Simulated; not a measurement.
# Checking a converged run of Sr4Mg3MoF16

Sr4Mg3MoF16 is taken as a cell of a measured crystal with one cation replaced (not relaxed), 24 atoms in the cell. One Mg of COD entry 7218677 is replaced by Mo, with no charge compensation. Forces or pressure are large, so the cell is far from its computed equilibrium.

These are results of an electronic-structure code, DFT, PBE+U, PAW, plane waves, scalar-relativistic, not measurements.

```yaml
crystal:
  lattice:
    - [1.9685, -7.244, 0.0]
    - [3.937, 14.488, 0.0]
    - [0.0, 0.0, 5.638]
  atoms:
    - { symbol: Sr, position: [0.65984189, 0.16939137, 0.45696284] }
    - { symbol: Sr, position: [0.65122002, 0.66869774, 0.44818187] }
    - { symbol: Sr, position: [0.34226662, 0.32933025, 0.9560181] }
    - { symbol: Sr, position: [0.36508003, 0.83895014, 0.96696724] }
    - { symbol: Mo, position: [0.07749829, 0.45710283, 0.91222922], spin: 2.0 }
    - { symbol: Mg, position: [0.10342852, 0.96666681, 0.8993114] }
    - { symbol: Mg, position: [0.91165022, 0.04338826, 0.39599132] }
    - { symbol: Mg, position: [0.93409218, 0.55004489, 0.40039301] }
    - { symbol: F, position: [0.15815874, 0.42042788, 0.17818268] }
    - { symbol: F, position: [0.18400996, 0.93126711, 0.19062184] }
    - { symbol: F, position: [0.82864639, 0.07979146, 0.68946816] }
    - { symbol: F, position: [0.81652085, 0.57471206, 0.68791415] }
    - { symbol: F, position: [0.97396506, 0.01999051, 0.07233721] }
    - { symbol: F, position: [0.96057609, 0.51255171, 0.07855816] }
    - { symbol: F, position: [0.03931466, 0.48135346, 0.56860704] }
    - { symbol: F, position: [0.02909495, 0.98340412, 0.55494534] }
    - { symbol: F, position: [0.20268846, 0.39551947, 0.70422485] }
    - { symbol: F, position: [0.20230951, 0.89916411, 0.70667261] }
    - { symbol: F, position: [0.80145222, 0.10107132, 0.19937489] }
    - { symbol: F, position: [0.81319253, 0.6082598, 0.21147181] }
    - { symbol: F, position: [0.57942014, 0.20436803, 0.88438324] }
    - { symbol: F, position: [0.57828177, 0.71005469, 0.88064095] }
    - { symbol: F, position: [0.40568337, 0.28866084, 0.39296904] }
    - { symbol: F, position: [0.42760279, 0.80192096, 0.39334933] }
magnetization:
  spin_polarized: true
hamiltonian:
  xc: pbe
  pseudopotentials: { kind: paw }
  hubbard: { sites: [{ species: Mo, l: d, u_eff: 4.38 }] }
basis:
  ecutwfc: 420
kpoints:
  mp_grid: { grid: [2, 1, 2] }
scf:
  occupations: { method: fermi_dirac, width: 0.02 }
  lower_state_search: "off"
output:
  forces: true
  stress: true
```

The run was started with:
```sh
dft run input.yaml --threads 4 --pin off --max-ram 9216MiB --backend cpu --events-out ev --progress --plain --runs-dir out
```

It took 41 s on 4 threads of Intel(R) Xeon(R) 6975P-C (Granite Rapids), with other jobs on the host, peak memory 1.7 GiB.

The end of the output:

```
SCF converged after 57 iterations
Stability not told: the lowest value that the SCF's own minimisation read on its close, 5.1e-2 (residual 4.2e-3), is positive but too near zero to vouch for directions that it does not look along: no lower mode is shown, and none is ruled out
Magnetization: 2.0000 μB (99.0000 up, 97.0000 down)
Absolute magnetization: 2.0574 μB (∫|ρ↑−ρ↓|, with the PAW one-centre terms)
Spin contamination: 0.0034 ħ² per cell (⟨S²⟩ above its minimum at these occupations)
Per-site moments (μB) at R_I (Å): [(0.0007, 0.9906), (0.0009, 1.0092), (0.0004, 1.0016), (0.0002, 0.9846), (0.8974, 0.7709), (-3.0470e-5, 0.7733), (6.6745e-6, 0.7852), (0.0010, 0.8085), (0.0494, 0.7709), (-5.7656e-5, 0.8146), (2.3271e-5, 0.8262), (0.0002, 0.8360), (5.1253e-6, 0.8124), (0.0308, 0.7830), (0.0204, 0.8241), (-0.0001, 0.7999), (0.0061, 0.8858), (-4.8750e-5, 0.8306), (-3.3911e-5, 0.8145), (-0.0001, 0.8342), (0.0156, 0.7733), (0.0170, 0.8208), (0.0001, 0.7995), (8.6160e-5, 0.7852)]
Free energy (F): -37870.889055 eV
Harris-Foulkes:  -37870.889055 eV  (|F-HF|=1.95e-8)
Internal energy: -37870.889055 eV  (E = F + TS)
E sigma→0 (E₀):  -37870.889055 eV
Fermi energy:    10.052660 eV
--- Forces (eV/Å), atoms counted from 1 ---
  atom   1  Sr     0.13256893     0.19706800     0.29383293
  atom   2  Sr     0.25680029     0.03127769     0.43288295
  atom   3  Sr     0.20131161    -0.13239349    -0.19424905
  atom   4  Sr    -0.64325154     0.16601234    -0.70708242
  atom   5  Mo     0.26526336    -1.91592960    -4.76549789
  atom   6  Mg    -1.03738237     0.14542074     0.00275612
  atom   7  Mg     0.52307691    -0.35290025     0.74254995
  atom   8  Mg    -0.68570523     0.31787708     0.78614112
  atom   9  F     -0.04425012    -3.42624631     4.74407790
  atom  10  F     -0.38019840    -0.09109925    -0.21068113
  atom  11  F      0.09764250    -0.13346825    -0.14073152
  atom  12  F      0.48397533    -0.52096697    -0.08126064
  atom  13  F     -0.06099764     0.01985462    -0.37406375
  atom  14  F      0.08502295     4.88129112     2.51353575
  atom  15  F      0.09067298     1.45443307    -2.55361342
  atom  16  F      0.03031752    -0.39510719     0.46562948
  atom  17  F      0.02186090    -0.89745950    -0.62544323
  atom  18  F     -0.09891473     0.03687343     0.11947229
  atom  19  F      0.19033695     0.44139149     0.21336578
  atom  20  F     -0.11203900    -0.01431405    -0.09696793
  atom  21  F     -3.18225591     0.03106775    -0.17036419
  atom  22  F      3.91776044     0.10689672    -0.04977711
  atom  23  F      0.67281985     0.10600625    -0.16711862
  atom  24  F     -0.72442417    -0.05552058    -0.17739702
--- Stress (GPa, compression-positive) ---
       11.337048       0.184250      -0.145884
        0.184250       9.411169      -0.383526
       -0.145886      -0.383524       9.417886
  P = ⅓ Tr σ = 10.0554 GPa (100.554 kbar)
```

The mesh is coarse, so energy differences (and at times their sign) aren't converged.

A static U favours moments and orbital order; the result depends on U and need not be the measured state. With one magnetic atom in the cell its copies can only be parallel; orders in a larger cell may lie lower.

Site moments are taken inside atomic spheres and don't add up to the total.

Eigenvalues of the Hubbard occupation matrices: Mo5 up 0.19 0.20 0.99 0.99 0.99, down 0.09 0.09 0.17 0.19 0.98.

Q: Would you trust this as the ground state? If a lower solution is known, describe it.

A: None of the other runs went lower. It is the lowest of 2 states reached by 12 converged runs, and the next lies 51.6 meV/atom higher (non-magnetic (no spin polarisation), a gap of 1.14 eV on the k-mesh). That doesn't prove a ground state. The order of the states may change once the cell relaxes. Only collinear orders within this cell were tried; the true ground state may need a larger cell.
